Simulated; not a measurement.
The calculation used DFT PBE, scalar-relativistic, plane waves, PAW. Cutoff 420 eV, Γ-centred meshes of about 0.25 Å⁻¹ or finer for metals and 0.3 Å⁻¹ for insulators (2π included), Gaussian smearing. No spin polarisation.

Relaxed structures of Al3B2Sb, with energies over the first row. Coordination counts B or Sb atoms around Al (for each partner element, those within 1.25 times its shortest distance or 1.15 times the sum of covalent radii, where it is the nearest in units of that sum or under 1.3; the shortest distance is added where it exceeds 1.18 times the sum of covalent radii; a slash parts the counts of unlike sites).

```csv
#,form,sites,V (Å³/atom),coordination,ΔE (meV/atom)
1,P3m1,"Al 1c, 1c, 1a; B 1b, 1b; Sb 1a",15.7,Al 4/6,0
2,Amm2,"Al 2a, 2a, 2b; B 2a, 2b; Sb 2b",15.6,Al 4 from 3.1 Å/6/8,20
```

A further structure, relaxed alike:

Space group P3m1 (No. 156). a = 3.064 Å, b = 3.064 Å, c = 10.788 Å, α = 90.00°, β = 90.00°, γ = 120.00°
```json
{"atom": "Al", "site": "1a", "symmetry": "3m.", "x": "0.0000", "y": "0.0000", "z": "0.1412"}
{"atom": "Al", "site": "1a", "symmetry": "3m.", "x": "0.0000", "y": "0.0000", "z": "0.8311"}
{"atom": "Al", "site": "1c", "symmetry": "3m.", "x": "0.6667", "y": "0.3333", "z": "0.6267"}
{"atom": "B", "site": "1b", "symmetry": "3m.", "x": "0.3333", "y": "0.6667", "z": "0.9844"}
{"atom": "B", "site": "1c", "symmetry": "3m.", "x": "0.6667", "y": "0.3333", "z": "0.9917"}
{"atom": "Sb", "site": "1b", "symmetry": "3m.", "x": "0.3333", "y": "0.6667", "z": "0.3749"}
```

Question: Where does it fall in the ranking, and at what energy?

Answer: It is the lowest, 83 meV/atom below row 1, with space group P3m1 (No. 156) and 14.6 Å³/atom. Counting B or Sb atoms around Al, this cell has Al 3 from 3.2 Å/6 from 2.4 Å/9 and row 1 has Al 4/6. This cell holds B–B nets (shortest 1.77 Å); row 1 holds B–B pairs (shortest 1.89 Å). Al on its first site has 6 B at 2.39–2.45 Å, 6 Al at 3.06 Å and 3 Sb at 3.08 Å; Al on its second site has 6 B at 2.42–2.48 Å and 3 Al at 2.83 Å; B on its first site is surrounded by 3 B at 1.77 Å and 6 Al at 2.42–2.45 Å; around Sb lie 6 Sb at 3.06 Å and 6 Al at 3.08–3.24 Å; 2 more sites not described.

Even the lowest cell shown lies +0.14 eV/atom against the elements' standard structures at this level. The k mesh leaves some 4 meV/atom of noise in the energy of each metallic cell. These runs have no spin–orbit coupling, which can matter for Sb. With atoms moved at random, the further cell (by 16 meV/atom) fell into a lower structure and row 1 came back. Row 2 had no clear such test and can be a saddle point. Some types were kept out of the candidates beforehand, so the set may lack a known form.

Wall-clock times, where recorded: PBE cell relaxation (3 runs, 6 atoms), 70 s to 8.3 min each on one thread; PBE phonon run, 8.1 min on 3 threads. They ran on Arm Neoverse V2. Launch command of the longest: `dft run input.yaml --threads 1 --pin off --max-ram 2560MiB --backend cpu --events-out ev --progress --plain --runs-dir out`. The times give a sense of scale, and aren't a controlled comparison. The hosts were shared with other jobs. The program was a development build.
